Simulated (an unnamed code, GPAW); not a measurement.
**pentane-1,5-diamine between two Cu chains: relaxation, then transmission at several levels**

Aim: the conductance of pentane-1,5-diamine between two Cu chains after relaxation, and whether geometry, basis or functional moves it most.

Program: GPAW 26.7.0 and the unnamed code. Level of theory: unnamed-code plane waves; relaxation of the junction with the lead ends held; PAW set soft_1, in the first sound run; inputs show where later runs differ. Results are calculated unless marked as measured.

This is a report of a sequence of runs, with most program output left out.

## 1. The starting structure

The cell holds 33 atoms: 12 Cu, 2 N, 14 H and 5 C. Cell: a = 12.109 Å, b = 10.466 Å, c = 35.246 Å, α = 90.0°, β = 90.0°, γ = 90.0°. Regions: left lead, 6 atoms (6 Cu); channel, 21 atoms (2 N, 14 H and 5 C); right lead, 6 atoms (6 Cu). Vacuum lies along a and b. The structure is stacked along c, and the current runs across the ab planes.

## 2. Relaxation

Transmission follows bond lengths closely, so the atoms between the held lead ends are relaxed first, from a slightly shaken start that lets symmetry break.

Input file input.yaml:

```yaml
crystal:
  lattice:
    - [12.1089440432, 0.0, 0.0]
    - [0.0, 10.466289464, 0.0]
    - [0.0, 0.0, 35.2455756425]
  atoms:
    - { symbol: Cu, position: [0.5, 0.5, 0.0326282088] }
    - { symbol: Cu, position: [0.5, 0.5, 0.0978846263] }
    - { symbol: Cu, position: [0.5, 0.5, 0.1631410438] }
    - { symbol: Cu, position: [0.5, 0.5, 0.2283974613] }
    - { symbol: Cu, position: [0.5009869646, 0.498386754, 0.2941550779] }
    - { symbol: Cu, position: [0.5001043479, 0.4954972566, 0.3597628755] }
    - { symbol: "N", position: [0.462839348, 0.4537810022, 0.4130102428] }
    - { symbol: H, position: [0.4437138833, 0.3543198687, 0.4110989164] }
    - { symbol: H, position: [0.3953984508, 0.4952766841, 0.4192003551] }
    - { symbol: H, position: [0.6249865496, 0.4215460494, 0.431283581] }
    - { symbol: H, position: [0.5704506347, 0.5763759359, 0.4388417062] }
    - { symbol: C, position: [0.5505454585, 0.4727712843, 0.4387063576] }
    - { symbol: H, position: [0.4944649374, 0.3331682416, 0.4777654805] }
    - { symbol: C, position: [0.5123789356, 0.4406782024, 0.4777807409] }
    - { symbol: H, position: [0.438987862, 0.4888385514, 0.4869304199] }
    - { symbol: H, position: [0.6794606926, 0.407364302, 0.5018937074] }
    - { symbol: C, position: [0.6067886917, 0.4582669935, 0.5083336611] }
    - { symbol: H, position: [0.6230354606, 0.5611580215, 0.5090184963] }
    - { symbol: H, position: [0.5432932614, 0.3187558147, 0.5476688711] }
    - { symbol: C, position: [0.5658624857, 0.4206815994, 0.5489999869] }
    - { symbol: H, position: [0.4878654564, 0.4728924395, 0.556793731] }
    - { symbol: H, position: [0.7313180213, 0.3979779065, 0.5695320949] }
    - { symbol: C, position: [0.6546828484, 0.4465752675, 0.5769839496] }
    - { symbol: H, position: [0.6793311948, 0.5481244086, 0.579600748] }
    - { symbol: "N", position: [0.6165326661, 0.4034437859, 0.6163010733] }
    - { symbol: H, position: [0.6007074986, 0.3136038413, 0.614572793] }
    - { symbol: H, position: [0.6819294008, 0.4236668292, 0.6341678128] }
    - { symbol: Cu, position: [0.4971591479, 0.4986038746, 0.6420587723] }
    - { symbol: Cu, position: [0.5004821681, 0.5020314337, 0.7064210432] }
    - { symbol: Cu, position: [0.5, 0.5, 0.7716025387] }
    - { symbol: Cu, position: [0.5, 0.5, 0.8368589562] }
    - { symbol: Cu, position: [0.5, 0.5, 0.9021153737] }
    - { symbol: Cu, position: [0.5, 0.5, 0.9673717912] }
kpoints:
  mp_grid: { grid: [1, 1, 2] }
hamiltonian:
  xc: pbe
  pseudopotentials: { kind: paw, paw: { folder: soft_1 } }
scf:
  occupations: { method: fermi_dirac, width: 0.1 }
relax:
  f_tol: 0.03
  max_steps: 80
  constraints: [{ sites: [0, 1, 2, 3, 29, 30, 31, 32] }]
```

Run with:

```console
> dft run input.yaml --threads 4 --pin off --max-ram 8192MiB --backend cpu --events-out ev --progress --plain --runs-dir out
```

It took 18 min on 4 threads of Arm Neoverse V1, shared host; peak memory 6.8 GiB; 70 min of CPU time.

The steps of the relaxation (22 of 35):

```csv
step,energy less that of the first step (eV),largest force component (eV/Å)
1,0.0000,3.9119
3,-0.8858,0.2682
4,-1.0224,0.3429
6,-1.3037,0.3554
7,-1.3723,0.2294
9,-1.4556,0.0936
11,-1.4891,0.1526
12,-1.4973,0.1702
14,-1.5058,0.1582
16,-1.5106,0.1676
17,-1.5131,0.1498
19,-1.5232,0.0825
20,-1.5308,0.2579
22,-1.5614,0.3975
24,-1.6067,0.5830
25,-1.6350,0.5093
27,-1.6683,0.3475
29,-1.6837,0.0574
30,-1.6871,0.0725
32,-1.6893,0.0280
33,-1.6898,0.0212
35,-1.6903,0.0089
```

The atoms that moved most (Å):

| atom | dx | dy | dz | length |
| --- | --- | --- | --- | --- |
| H26 | -2.539 | 1.711 | -0.228 | 3.070 |
| H27 | -2.382 | -0.608 | -0.907 | 2.620 |
| H24 | -2.033 | 0.758 | -0.202 | 2.179 |
| N25 | -1.716 | 0.622 | -0.280 | 1.846 |
| H22 | -1.432 | 1.068 | 0.165 | 1.794 |
| C23 | -1.588 | 0.733 | -0.142 | 1.754 |
| H18 | -1.334 | 0.626 | -0.325 | 1.509 |
| H21 | -1.248 | 0.038 | -0.725 | 1.444 |

This step gave:

| Quantity | Value |
| --- | --- |
| free energy | -81728.4578 eV |
| smearing term TS | 0.3411 eV |
| symmetry operations | 1 |

The relaxation lowered the energy of the cell by 1.69 eV.

## 3. Plane waves, PBE

A plane-wave run comes first: its basis does not favour the atoms, so it serves as the reference for the orbital bases.

This step: unnamed-code plane waves; Landauer transmission by layers, zero bias; PAW set soft_1 (unnamed code).

Input file input.yaml:

```yaml
crystal:
  lattice:
    - [12.1089440432, 0.0, 0.0]
    - [0.0, 10.466289464, 0.0]
    - [0.0, 0.0, 35.2455756425]
  atoms:
    - { symbol: Cu, position: [0.5, 0.5, 0.0326282088] }
    - { symbol: Cu, position: [0.5, 0.5, 0.0978846263] }
    - { symbol: Cu, position: [0.5, 0.5, 0.1631410438] }
    - { symbol: Cu, position: [0.5, 0.5, 0.2283974613] }
    - { symbol: Cu, position: [0.5856905384, 0.5838424784, 0.281984846] }
    - { symbol: Cu, position: [0.5278816932, 0.5187179638, 0.3403480232] }
    - { symbol: "N", position: [0.4773590706, 0.4593920815, 0.3916637604] }
    - { symbol: H, position: [0.4896263433, 0.3623993974, 0.3917825631] }
    - { symbol: H, position: [0.3932696117, 0.4714286393, 0.3917747966] }
    - { symbol: H, position: [0.6142485239, 0.5003525944, 0.4260419299] }
    - { symbol: H, position: [0.5108265734, 0.6188276125, 0.4258395379] }
    - { symbol: C, position: [0.5244899871, 0.5151532532, 0.4270538785] }
    - { symbol: H, position: [0.488824117, 0.3547855484, 0.4637411422] }
    - { symbol: C, position: [0.4758393045, 0.4591182479, 0.4636261509] }
    - { symbol: H, position: [0.3856276712, 0.4738992481, 0.4636193837] }
    - { symbol: H, position: [0.6151403415, 0.5012217965, 0.5001612846] }
    - { symbol: C, position: [0.525079362, 0.5166226903, 0.4999946598] }
    - { symbol: H, position: [0.5128760458, 0.6210070199, 0.4998026968] }
    - { symbol: H, position: [0.4867600487, 0.3560155764, 0.5364885101] }
    - { symbol: C, position: [0.4748224145, 0.4605230133, 0.5363915977] }
    - { symbol: H, position: [0.3847636651, 0.4765191332, 0.5362315756] }
    - { symbol: H, position: [0.6130744568, 0.4999969527, 0.5742061699] }
    - { symbol: C, position: [0.5235691896, 0.5166105496, 0.5729459962] }
    - { symbol: H, position: [0.5114654627, 0.6205907948, 0.5738707829] }
    - { symbol: "N", position: [0.4748590568, 0.462847165, 0.6083605193] }
    - { symbol: H, position: [0.3910315897, 0.4771209311, 0.6080932497] }
    - { symbol: H, position: [0.4851993276, 0.3655406081, 0.6084443036] }
    - { symbol: Cu, position: [0.5255349549, 0.5219905354, 0.6597008199] }
    - { symbol: Cu, position: [0.5829024426, 0.5874630341, 0.7180698051] }
    - { symbol: Cu, position: [0.5, 0.5, 0.7716025387] }
    - { symbol: Cu, position: [0.5, 0.5, 0.8368589562] }
    - { symbol: Cu, position: [0.5, 0.5, 0.9021153737] }
    - { symbol: Cu, position: [0.5, 0.5, 0.9673717912] }
kpoints:
  mp_grid: { grid: [1, 1, 2] }
hamiltonian:
  xc: pbe
  pseudopotentials: { kind: paw, paw: { folder: soft_1 } }
scf:
  occupations: { method: fermi_dirac, width: 0.1 }
output:
  transmission:
    leads: [[0, 1]]
    e_range: [-2, 2]
    de: 0.025
    kmesh: [1, 1]
    reduced_basis: true
  write_potential: true
  write_density: true
  volumetric_format: npy
  elf: true
```

Wall time 3.1 h (4 threads); peak memory 6.6 GiB.

This step gave:

```yaml
free_energy: -81728.4580 eV
lead_level: 0 eV from the Fermi level
transmission_at_the_fermi_level_one_spin: 8.13e-5
open_channels_of_the_lead_at_the_fermi_level_one_spin: 1
step_of_the_potential_along_the_lead: 53.8 meV
offset_of_the_lead: 0 Å
filling_of_the_lead_less_its_bulk_value_in_size: 158.2 meV
conductance: 8.17e-5 G₀
```

One spin. Table of transmission, zone mean by energy, zero at the Fermi level:

```
energy (eV)  transmission, zone mean
     -2.000                   2.1e-4
     -1.900                   1.5e-4
     -1.800                   2.7e-4
     -1.700                   0.0625
     -1.600                  0.00174
     -1.500                  0.00346
     -1.400                  0.00570
     -1.300                  0.00119
     -1.200                  0.00283
     -1.100                   3.3e-4
     -1.000                   3.3e-5
     -0.900                   3.1e-4
     -0.800                   7.1e-5
     -0.700                   6.1e-5
     -0.600                   6.6e-5
     -0.500                   7.6e-5
     -0.400                   9.2e-5
     -0.300                   1.1e-4
     -0.200                   1.2e-4
     -0.100                   9.0e-5
      0.000                   8.1e-5
      0.100                   7.6e-5
      0.200                   7.4e-5
      0.300                   7.4e-5
      0.400                   7.7e-5
      0.500                   8.4e-5
      0.600                   9.7e-5
      0.700                   1.2e-4
      0.800                   1.6e-4
      0.900                   2.5e-4
      1.000                   4.5e-4
      1.100                   1.0e-3
      1.200                  0.00294
      1.300                   0.0131
      1.400                    0.111
      1.500                    0.913
      1.600                    1.000
      1.700                    0.651
      1.800                    0.568
      1.825                    0.987
      1.900                   0.0229
      2.000                   0.0386
```

One spin. Open channels, zone mean against energy, zero at the Fermi level:

```
energy (eV)  open channels, zone mean
     -2.000                         1
     -1.800                         3
     -1.600                         3
     -1.400                         3
     -1.200                         3
     -1.000                         4
     -0.800                         6
     -0.600                         4
     -0.400                         4
     -0.200                         3
      0.000                         1
      0.200                         1
      0.400                         1
      0.600                         1
      0.800                         1
      1.000                         1
      1.200                         1
      1.400                         1
      1.600                         1
      1.800                         1
      2.000                         1
```

Crystal 0, spin -, k parallel (0, 0); distinct values, listed up to 1.5 1/Å. The Im kz of the slowest decaying states by energy, zero at the Fermi level:

```
energy (eV)  decay 1 (Å⁻¹)  decay 2 (Å⁻¹)  decay 3 (Å⁻¹)  decay 4 (Å⁻¹)
     -2.000          0.322          0.323          0.654           1.10
     -1.800          0.573           1.02           1.02           1.25
     -1.600          0.475          0.926          0.926           1.24
     -1.400          0.344          0.801          0.801           1.22
     -1.200         0.0802          0.618          0.618           1.20
     -1.000          0.225          0.225           1.18           1.19
     -0.800           1.16           1.17           1.20           1.29
     -0.600         0.0304         0.0305           1.14           1.16
     -0.400          0.594           1.12           1.14           1.15
     -0.200          0.154          0.794           1.10           1.12
      0.000          0.221          0.221          0.338          0.929
      0.200          0.300          0.301          0.449           1.03
      0.400          0.349          0.350          0.534           1.05
      0.600          0.381          0.381          0.603           1.03
      0.800          0.400          0.401          0.661           1.00
      1.000          0.410          0.410          0.711          0.974
      1.200          0.410          0.411          0.756          0.946
      1.400          0.403          0.405          0.796          0.917
      1.600          0.389          0.391          0.831          0.887
      1.800          0.367          0.369          0.856          0.864
      2.000          0.337          0.340          0.824          0.894
```

Crystal 0, spin -, k parallel (0, 0). Table of Re kz of states that move upwards by energy, zero at the Fermi level:

| energy (eV) | channel 1 (Å⁻¹) | channel 2 (Å⁻¹) | channel 3 (Å⁻¹) | channel 4 (Å⁻¹) | channel 5 (Å⁻¹) | channel 6 (Å⁻¹) |
| --- | --- | --- | --- | --- | --- | --- |
| -2.000 | 0.575 | - | - | - | - | - |
| -1.800 | -1.23 | -1.23 | 0.620 | - | - | - |
| -1.600 | -0.980 | -0.979 | 0.664 | - | - | - |
| -1.400 | -0.831 | -0.830 | 0.710 | - | - | - |
| -1.200 | -0.708 | -0.707 | 0.759 | - | - | - |
| -1.000 | -0.596 | -0.596 | 0.328 | 0.816 | - | - |
| -0.800 | -0.489 | -0.489 | 0.470 | 0.651 | 0.651 | 0.884 |
| -0.600 | -0.380 | -0.380 | 0.573 | 0.974 | - | - |
| -0.400 | -0.259 | -0.258 | 0.651 | 1.11 | - | - |
| -0.200 | -0.0551 | -0.0532 | 0.712 | - | - | - |
| 0.000 | 0.762 | - | - | - | - | - |
| 0.200 | 0.803 | - | - | - | - | - |
| 0.400 | 0.840 | - | - | - | - | - |
| 0.600 | 0.873 | - | - | - | - | - |
| 0.800 | 0.904 | - | - | - | - | - |
| 1.000 | 0.933 | - | - | - | - | - |
| 1.200 | 0.961 | - | - | - | - | - |
| 1.400 | 0.987 | - | - | - | - | - |
| 1.600 | 1.01 | - | - | - | - | - |
| 1.800 | 1.04 | - | - | - | - | - |
| 2.000 | 1.06 | - | - | - | - | - |

The electrostatic potential energy of an electron (with the applied field's), less the Fermi level, planar mean oscillates, so the rows of the table below give means over windows of 1 Å about each position, cut where the curve ends. Its first 14 maxima inside the range that stand out by 2 % of the span (Å: eV): 2.3: 4.75, 4.6: 4.64, 6.8: 4.45, 9.0: 3.87, 10.9: 3.60, 12.9: 2.83, 14.4: 2.08, 15.7: 2.01, 17.0: 1.95, 18.2: 1.95, 19.5: 2.01, 20.9: 2.08, 22.3: 2.83, 24.4: 3.60. Its first 14 minima: 1.2: 3.84, 3.5: 3.78, 5.7: 3.63, 8.1: 3.29, 10.0: 2.94, 12.0: 2.36, 13.8: 1.71, 15.0: 1.45, 16.3: 1.38, 17.6: 1.35, 18.9: 1.38, 20.3: 1.45, 21.4: 1.71, 23.2: 2.36.

Table of electrostatic potential energy of an electron (with the applied field's), less the Fermi level, planar mean by z; means over each step:

```
z (Å)  electrostatic potential energy of an electron (with the applied field's), less the Fermi level, planar mean (eV)
    0                                                                                                              4.67
    1                                                                                                              4.03
    2                                                                                                              4.56
    3                                                                                                              4.19
    4                                                                                                              4.22
    5                                                                                                              4.33
    6                                                                                                              3.85
    7                                                                                                              4.32
    8                                                                                                              3.46
    9                                                                                                              3.69
   10                                                                                                              3.10
   11                                                                                                              3.42
   12                                                                                                              2.52
   13                                                                                                              2.64
   14                                                                                                              1.90
   15                                                                                                              1.68
   16                                                                                                              1.71
   17                                                                                                              1.74
   18                                                                                                              1.68
   19                                                                                                              1.62
   20                                                                                                              1.70
   21                                                                                                              1.89
   22                                                                                                              2.45
   23                                                                                                              2.50
   24                                                                                                              3.25
   25                                                                                                              3.16
   26                                                                                                              3.57
   27                                                                                                              3.45
   28                                                                                                              4.15
   29                                                                                                              4.02
   30                                                                                                              4.11
   31                                                                                                              4.41
   32                                                                                                              4.00
   33                                                                                                              4.65
   34                                                                                                              4.01
   35                                                                                                              4.50
```

The valence density, planar mean oscillates, so the rows of the table below give means over windows of 1 Å about each position, cut where the curve ends. Its first 14 maxima inside the range that stand out by 2 % of the span (Å: e/Å³): 1.2: 0.218, 3.4: 0.209, 5.7: 0.218, 8.1: 0.218, 10.0: 0.216, 12.0: 0.216, 13.8: 0.0544, 15.0: 0.0446, 16.3: 0.0446, 17.6: 0.0450, 18.9: 0.0446, 20.3: 0.0445, 21.4: 0.0543, 23.2: 0.215. Its first 14 minima: 2.3: 0.00852, 4.6: 0.00831, 6.9: 0.00878, 9.0: 0.0128, 11.0: 0.0119, 12.9: 0.0133, 14.5: 0.0313, 15.7: 0.0288, 17.0: 0.0298, 18.2: 0.0297, 19.5: 0.0288, 20.7: 0.0313, 22.3: 0.0133, 24.2: 0.0119.

The valence density, planar mean by z; means over each step:

z (Å), valence density, planar mean (e/Å³) and a bar:
```
        0      0.012 
        1      0.124 #############################
        2      0.022 ##
        3      0.084 ##################
        4      0.064 #############
        5      0.032 #####
        6      0.115 ##########################
        7      0.013 
        8      0.129 ##############################
        9      0.025 ###
       10      0.129 ##############################
       11      0.019 ##
       12      0.130 ##############################
       13      0.023 ###
       14      0.044 ########
       15      0.038 #######
       16      0.036 ######
       17      0.035 ######
       18      0.036 ######
       19      0.038 #######
       20      0.037 ######
       21      0.040 #######
       22      0.028 ####
       23      0.117 ###########################
       24      0.033 #####
       25      0.109 #########################
       26      0.043 ########
       27      0.122 ############################
       28      0.026 ####
       29      0.075 ################
       30      0.073 ###############
       31      0.027 ####
       32      0.120 ###########################
       33      0.012 
       34      0.127 #############################
       35      0.024 ###
```

(Part 1 of 3 ends here.)

[Logs are printed without paths, hosts, clocks, repeated set-up lines and the standing remarks that a program may print on its own settings, such as how far it seeks lower states.]

[Hosts, paths, dates, database ids (printed as entryN), source tags and the programs' standing remarks are cut or masked in the printed files.]
